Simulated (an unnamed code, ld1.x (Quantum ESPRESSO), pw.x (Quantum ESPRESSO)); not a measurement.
# platinum: does the RRKJ potential hold in the solid?

- Element: Pt (Z = 78)
- Generator: ld1.x (Quantum ESPRESSO) 7.5
- Type: norm-conserving RRKJ (Kleinman–Bylander form)
- Functional: LDA (PW92)
- Relativity: scalar-relativistic
- Frozen core: [Xe] 4f14
- Valence charge: 10
- Reference configuration: 5d8 6s2 6p0
- Partial waves: 6p (bound, empty): rc 3.70 bohr; 5d (bound): rc 2.05 bohr; 6s (bound): rc 1.90 bohr
- Local potential: the s channel
- Core correction: none
- rho0: 0.005

Atomic tests: cutoffs needed: 35 Ry and 45 Ry (the cutoffs (Ry, on a coarse ladder) from which the occupation-weighted sum of valence levels, in a spherical-Bessel basis at the reference potential, stays within 10 and 1 mRy of its value at 400 Ry); ghost test: no extra level below or beside the all-electron valence levels (p, d, s, f tested) (spherical-Bessel basis up to 400 Ry, 20 bohr box); largest excitation error: -136 meV (all-electron minus pseudo) for 5d10 6s0 6p0, out of 7 test configurations.

Crystal test: fcc Pt in pw.x 7.5, no spin, 14³ k-points, Fermi–Dirac smearing 0.01 Ry, cutoffs 55/220 Ry. The lattice is a test structure that the element need not adopt, and mesh and smearing are coarse.

pw.x input:

```
&control
  calculation='scf', prefix='x', pseudo_dir='./', outdir='./tmp', tstress=.true., disk_io='none'
/
&system
  ibrav=0, nat=1, ntyp=1, ecutwfc=55, ecutrho=220, nbnd=12,
  occupations='smearing', smearing='fd', degauss=0.01
/
&electrons
  conv_thr=1e-09, mixing_beta=0.4, electron_maxstep=70
/
ATOMIC_SPECIES
Pt 1.0 Pt.UPF
CELL_PARAMETERS angstrom
  0.00000000 1.94706989 1.94706989
  1.94706989 0.00000000 1.94706989
  1.94706989 1.94706989 0.00000000
ATOMIC_POSITIONS crystal
Pt 0.0000 0.0000 0.0000
K_POINTS automatic
14 14 14 0 0 0
```

```bash
pw.x < Pt.scf.in > Pt.scf.out
```

Task: How does the run end?

Result: It converges; the pressure is 5.50 GPa against 0.47 GPa from all-electron LAPW. The largest radius (3.70 bohr) exceeds half the bond length (2.60 bohr), so the spheres overlap, which is one possible source of error among others. This is a poor potential for the solid. The log shows:

```
     using ibrav=0 with symmetry is DISCOURAGED, use correct ibrav instead
     lattice parameter (alat)  =       5.2035  a.u.
     unit-cell volume          =      99.6257 (a.u.)^3
     number of electrons       =        10.00
     number of Kohn-Sham states=           12
     kinetic-energy cutoff     =      55.0000  Ry
     charge density cutoff     =     220.0000  Ry
     scf convergence threshold =      1.0E-09
     Exchange-correlation= PW
     number of k points=   104  Fermi-Dirac smearing, width (Ry)=  0.0100
     iteration #  1     ecut=    55.00 Ry     beta= 0.40
     total energy              =     -52.69833753 Ry
     estimated scf accuracy    <       0.00228448 Ry
     iteration #  2     ecut=    55.00 Ry     beta= 0.40
     total energy              =     -52.69853990 Ry
     estimated scf accuracy    <       0.00049015 Ry
     iteration #  3     ecut=    55.00 Ry     beta= 0.40
     total energy              =     -52.69857157 Ry
     estimated scf accuracy    <       0.00006992 Ry
     iteration #  4     ecut=    55.00 Ry     beta= 0.40
     total energy              =     -52.69857249 Ry
     estimated scf accuracy    <       0.00000002 Ry
     iteration #  5     ecut=    55.00 Ry     beta= 0.40
     total energy              =     -52.69857250 Ry
     estimated scf accuracy    <          2.7E-09 Ry
     iteration #  6     ecut=    55.00 Ry     beta= 0.40
     the Fermi energy is    18.1873 ev
!    total energy              =     -52.69857250 Ry
     estimated scf accuracy    <          1.5E-10 Ry
     smearing contrib. (-TS)   =      -0.00628859 Ry
     The total energy is F=E-TS. E is the sum of the following terms:
     one-electron contribution =      14.88915727 Ry
     hartree contribution      =       3.73289120 Ry
     xc contribution           =      -9.01034064 Ry
     ewald contribution        =     -62.30399174 Ry
     convergence has been achieved in   6 iterations
          total   stress  (Ry/bohr**3)                   (kbar)     P=       55.02
     Message from routine punch:
     Nothing written, as per user request (disk_io='none')
```

Timing: one of the runs behind this took 2.5 s of wall time on one thread of Arm Neoverse V1. The machine was shared with other jobs.
